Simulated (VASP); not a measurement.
# BP: phonon-limited transport

BP, F-43m (no. 216), 2 atoms in the cell. PBE, Boltzmann transport, phonon-limited lifetimes; PAW potentials P, B (PBE set).

Dense mesh (KPOINTS_ELPH): 44 × 44 × 44; Supercell: 3 × 3 × 3.

## Input

INCAR.step1:
```
SYSTEM = BP
PREC     = Accurate       ! precision mode
ENCUT    = 420            ! plane-wave cutoff, eV
EDIFF    = 1E-8           ! SCF threshold, eV
LREAL    = .FALSE.        ! projectors in reciprocal space
LASPH    = .TRUE.         ! aspherical terms in the spheres
LWAVE    = .FALSE.        ! write WAVECAR
LCHARG   = .FALSE.        ! write CHGCAR
ALGO     = Normal         ! electronic algorithm
NELM     = 100            ! most SCF steps
ISMEAR   = 0              ! smearing method
SIGMA    = 0.01           ! smearing width, eV
EFERMI   = MIDGAP       
GGA      = PE             ! functional
IBRION   = 2              ! ionic algorithm
ISIF     = 3              ! what is computed and relaxed
NSW      = 60             ! ionic steps
EDIFFG   = -0.001         ! ionic threshold
```

INCAR.step2, as INCAR.step1 but for:
```
- IBRION = 2
- ISIF = 3
- NSW = 60
- EDIFFG = -0.001
+ LEPSILON = .TRUE.
```

INCAR.step3:
```
SYSTEM = BP
PREC     = Accurate       ! precision mode
ENCUT    = 420            ! plane-wave cutoff, eV
EDIFF    = 1E-7           ! SCF threshold, eV
LREAL    = .FALSE.        ! projectors in reciprocal space
LASPH    = .TRUE.         ! aspherical terms in the spheres
LWAVE    = .FALSE.        ! write WAVECAR
LCHARG   = .FALSE.        ! write CHGCAR
ALGO     = Normal         ! electronic algorithm
NELM     = 100            ! most SCF steps
ISMEAR   = 0              ! smearing method
SIGMA    = 0.01           ! smearing width, eV
EFERMI   = MIDGAP       
GGA      = PE             ! functional
IBRION   = 6              ! ionic algorithm
NFREE    = 2            
POTIM    = 0.015          ! step
NSW      = 1              ! ionic steps
ELPH_POT_GENERATE= .TRUE.       
ELPH_POT_LATTICE= 0.0000000000 2.2733026608 2.2733026608 2.2733026608 0.0000000000 2.2733026608 2.2733026608 2.2733026608 0.0000000000
PHON_DIELECTRIC= 9.21259 0.00000 0.00000 0.00000 9.21259 0.00000 0.00000 0.00000 9.21259
PHON_BORN_CHARGES= 0.47697 0.00000 0.00000 0.00000 0.47697 0.00000 0.00000 0.00000 0.47697 -0.47697 0.00000 0.00000 0.00000 -0.47697 0.00000 0.00000 0.00000 -0.47697
KPAR     = 2             
```

INCAR.step4:
```
SYSTEM = BP
PREC     = Accurate       ! precision mode
ENCUT    = 420            ! plane-wave cutoff, eV
EDIFF    = 1E-8           ! SCF threshold, eV
LREAL    = .FALSE.        ! projectors in reciprocal space
LASPH    = .TRUE.         ! aspherical terms in the spheres
LWAVE    = .FALSE.        ! write WAVECAR
LCHARG   = .FALSE.        ! write CHGCAR
ALGO     = Normal         ! electronic algorithm
NELM     = 100            ! most SCF steps
ISMEAR   = 0              ! smearing method
SIGMA    = 0.01           ! smearing width, eV
EFERMI   = MIDGAP       
GGA      = PE             ! functional
ELPH_MODE= TRANSPORT    
ELPH_SCATTERING_APPROX= SERTA        
ELPH_ISMEAR= -24          
KPAR     = 8            
ELPH_SELFEN_CARRIER_DEN= -1e17 1e17   
ELPH_SELFEN_TEMPS= 200 300 400  
TRANSPORT_NEDOS= 2001         
ELPH_FERMI_NEDOS= 2001         
ELPH_NBANDS= 20            
```

KPOINTS.step1:
```
k-points
0
Gamma
  11 11 11
```

KPOINTS.step2:
```
k-points
0
Gamma
  12 12 12
```

KPOINTS.step3:
```
Automatic mesh
0
Gamma
  2 2 2
  0 0 0
```

KPOINTS.step4:
```
k-points
0
Gamma
  7 7 7
```

KPOINTS_ELPH:
```
Automatic mesh
0
Gamma
  44 44 44
  0 0 0
```

POSCAR.step1:
```
BP
1.0
    0.0000000000      2.2690000000      2.2690000000
    2.2690000000      0.0000000000      2.2690000000
    2.2690000000      2.2690000000      0.0000000000
P B
1 1
Direct
    0.7500000000      0.7500000000      0.7500000000
    0.0000000000      0.0000000000      0.0000000000
```

POSCAR.step2:
```
P  B
 1.0000000000000000
     0.0000000000000000    2.2733026607778597    2.2733026607778597
     2.2733026607778597   -0.0000000000000000    2.2733026607778597
     2.2733026607778597    2.2733026607778597   -0.0000000000000000
 P   B
   1   1
Direct
  0.7500000000000000  0.7500000000000000  0.7500000000000000
  0.0000000000000000  0.0000000000000000 -0.0000000000000000
```

POSCAR.step3:
```
P  B
 1.0000000000000000
     0.0000000000000000    6.8199079823335786    6.8199079823335786
     6.8199079823335786    0.0000000000000000    6.8199079823335786
     6.8199079823335786    6.8199079823335786    0.0000000000000000
 P   B
  27  27
Direct
  0.2500000000000000  0.2500000000000000  0.2500000000000000
  0.2500000000000000  0.2500000000000000  0.5833333333333333
  0.2500000000000000  0.2500000000000000  0.9166666666666665
  0.2500000000000001  0.5833333333333334  0.2499999999999999
  0.2499999999999999  0.5833333333333334  0.5833333333333334
  0.2500000000000000  0.5833333333333333  0.9166666666666664
  0.2500000000000000  0.9166666666666665  0.2500000000000000
  0.2499999999999999  0.9166666666666664  0.5833333333333334
  0.2500000000000001  0.9166666666666669  0.9166666666666663
  0.5833333333333334  0.2500000000000001  0.2499999999999999
  0.5833333333333334  0.2499999999999999  0.5833333333333334
  0.5833333333333333  0.2500000000000000  0.9166666666666664
  0.5833333333333333  0.5833333333333333  0.2500000000000000
  0.5833333333333333  0.5833333333333333  0.5833333333333333
  0.5833333333333333  0.5833333333333333  0.9166666666666664
  0.5833333333333330  0.9166666666666663  0.2500000000000003
  0.5833333333333333  0.9166666666666664  0.5833333333333333
  0.5833333333333334  0.9166666666666669  0.9166666666666663
  0.9166666666666665  0.2500000000000000  0.2500000000000000
  0.9166666666666664  0.2499999999999999  0.5833333333333334
  0.9166666666666669  0.2500000000000001  0.9166666666666663
  0.9166666666666663  0.5833333333333330  0.2500000000000003
  0.9166666666666664  0.5833333333333333  0.5833333333333333
  0.9166666666666669  0.5833333333333334  0.9166666666666663
  0.9166666666666665  0.9166666666666665  0.2500000000000000
  0.9166666666666665  0.9166666666666665  0.5833333333333331
  0.9166666666666665  0.9166666666666665  0.9166666666666665
  0.0000000000000000  0.0000000000000000 -0.0000000000000000
  0.0000000000000000  0.0000000000000000  0.3333333333333333
  0.0000000000000000  0.0000000000000000  0.6666666666666665
  0.0000000000000000  0.3333333333333333 -0.0000000000000000
  0.0000000000000000  0.3333333333333333  0.3333333333333333
  0.0000000000000000  0.3333333333333333  0.6666666666666665
  0.0000000000000000  0.6666666666666665 -0.0000000000000000
  0.0000000000000000  0.6666666666666665  0.3333333333333333
  0.0000000000000000  0.6666666666666665  0.6666666666666665
  0.3333333333333333  0.0000000000000000 -0.0000000000000000
  0.3333333333333333  0.0000000000000000  0.3333333333333333
  0.3333333333333333  0.0000000000000000  0.6666666666666665
  0.3333333333333333  0.3333333333333333 -0.0000000000000000
  0.3333333333333333  0.3333333333333333  0.3333333333333333
  0.3333333333333333  0.3333333333333333  0.6666666666666665
  0.3333333333333333  0.6666666666666665 -0.0000000000000000
  0.3333333333333334  0.6666666666666665  0.3333333333333332
  0.3333333333333333  0.6666666666666665  0.6666666666666665
  0.6666666666666665  0.0000000000000000 -0.0000000000000000
  0.6666666666666665  0.0000000000000000  0.3333333333333333
  0.6666666666666665  0.0000000000000000  0.6666666666666665
  0.6666666666666665  0.3333333333333333 -0.0000000000000000
  0.6666666666666665  0.3333333333333334  0.3333333333333331
  0.6666666666666665  0.3333333333333333  0.6666666666666665
  0.6666666666666665  0.6666666666666665 -0.0000000000000000
  0.6666666666666665  0.6666666666666665  0.3333333333333333
  0.6666666666666665  0.6666666666666665  0.6666666666666665
```

Commands (each step's output is kept before the next begins):
```
cat potpaw_PBE.64/P/POTCAR potpaw_PBE.64/B/POTCAR > POTCAR
cp INCAR.step1 INCAR
cp KPOINTS.step1 KPOINTS
cp POSCAR.step1 POSCAR
mpirun -np 8 vasp_std > vasp.out
cp CONTCAR POSCAR
cp INCAR.step2 INCAR
cp KPOINTS.step2 KPOINTS
cp POSCAR.step2 POSCAR
mpirun -np 8 vasp_std > vasp.out
cp INCAR.step3 INCAR
cp KPOINTS.step3 KPOINTS
cp POSCAR.step3 POSCAR
mpirun -np 8 vasp_std > vasp.out
cp CONTCAR_ELPH POSCAR
cp INCAR.step4 INCAR
cp KPOINTS.step4 KPOINTS
mpirun -np 8 vasp_std > vasp.out
```

## Result

- Electron mobility at 300 K (cm^2/(V s)): 1457
- Hole mobility at 300 K (cm^2/(V s)): 1059
- Electrons less holes for that mobility (10^18 cm^-3): 0.10
- Holes less electrons for that mobility (10^18 cm^-3): 0.10
- Seebeck coefficient under electron doping at 300 K (uV/K): -656
- Seebeck coefficient under hole doping at 300 K (uV/K): 649

Transport by carrier density, chemical potential or approximation:

| approximation | T (K) | electrons less holes (cm^-3) | conductivity (S/m) | mobility (cm^2/(V s)) | Seebeck (uV/K) |
|---|---|---|---|---|---|
| SERTA | 300 | -1.00e+17 | 1.7e+03 | 1.06e+03 | 649.3 |
| SERTA | 300 | 1.00e+17 | 2.33e+03 | 1.46e+03 | -656.5 |

Limits: The supercell of the potential isn't shown to be converged; mobilities hold at a net 1e+17 electrons or 1e+17 holes per cm3, the lowest densities typed; scattering by impurities isn't included.

VASP 6.6.1 took 2186 s on 8 cores (Intel Xeon Platinum 8488C (Sapphire Rapids)), a shared host.
